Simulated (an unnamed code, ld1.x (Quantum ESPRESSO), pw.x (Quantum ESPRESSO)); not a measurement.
# Equation-of-state test of one PAW potential (V (Z = 23))

vanadium, PAW, made with ld1.x (Quantum ESPRESSO) 7.5 (LDA (PW92), scalar-relativistic). Core [Ne] 3s2, reference 3p6 3d2 4s0 4p0 (charge +3). Waves: 4s (bound, empty): rcut 1.80, rcutus 2.25 bohr; 4s channel at -1.35 Ry: rcut 1.80, rcutus 2.25 bohr; 3p (bound): rcut 1.45, rcutus 2.00 bohr; 4p (bound, empty): rcut 1.45, rcutus 2.00 bohr; 3d (bound): rcut 0.95, rcutus 1.15 bohr; 3d channel at -2.1 Ry: rcut 0.95, rcutus 1.15 bohr; 4f channel at 0.05 Ry: rcut 1.40, rcutus 1.95 bohr; 4f channel at 2.25 Ry: rcut 1.40, rcutus 1.95 bohr. Local part: all-electron potential smoothed inside 2.25 bohr (lloc = -1). Core correction: none. Augmentation charge: BESSEL, radius 0.70 bohr.

Crystal test: fcc V in pw.x 7.5, no spin, 15³ k-points, Fermi–Dirac smearing 0.01 Ry, cutoffs 145/900 Ry. The reference is all-electron LAPW (unnamed code) with the same functional, mesh and smearing; V0 and B0 come from Birch–Murnaghan fits to the pressures at five volumes. Errors are pseudo minus all-electron; Δ is the rms difference of the E(V) curves that follow from these fits, minima aligned, over ±6 % about the mean V0. Mesh and smearing are coarse, so the numbers serve the comparison and aren't converged zero-temperature values; the lattice is a test structure that the element need not adopt.

All-electron: a0 = 3.732 Å (V0 = 13.00 Å³/atom), B0 = 199.4 GPa.

Q: How far does the potential miss the all-electron equation of state?

A: mean pressure error (GPa): +27.85. The pressure does not cross zero within the volumes sampled, so no fit is given. This is a poor potential for the solid. Atomic configuration tests: test run stopped at test 4 of 9 (negative rho). The logarithmic derivative shows an extra or strongly shifted pseudo pole above the reference energy (s near -0.46 Ry).

```tsv
V (Å³/atom)	P all-electron (GPa)	P pseudo (GPa)
12.362	11.00	33.20
12.688	5.05	30.55
13.013	-0.23	28.05
13.338	-4.91	25.73
13.664	-9.06	23.55
```

Q: At the middle volume, how do free energy and pressure move when the wave cutoff is lowered (ecutrho held at 900 Ry)?

A:

| cutoff (Ry) | shift of F (meV/atom) | shift of P (GPa) |
| --- | --- | --- |
| 65 | +183.4 | -10.99 |
| 87 | +23.6 | -0.79 |
| 116 | +5.4 | -0.24 |

The run at the middle volume (120 k-points, 21 iterations) took about 2.3 min on one core of a shared host (Neoverse-V2, 192 threads, 742 GiB, load 17).
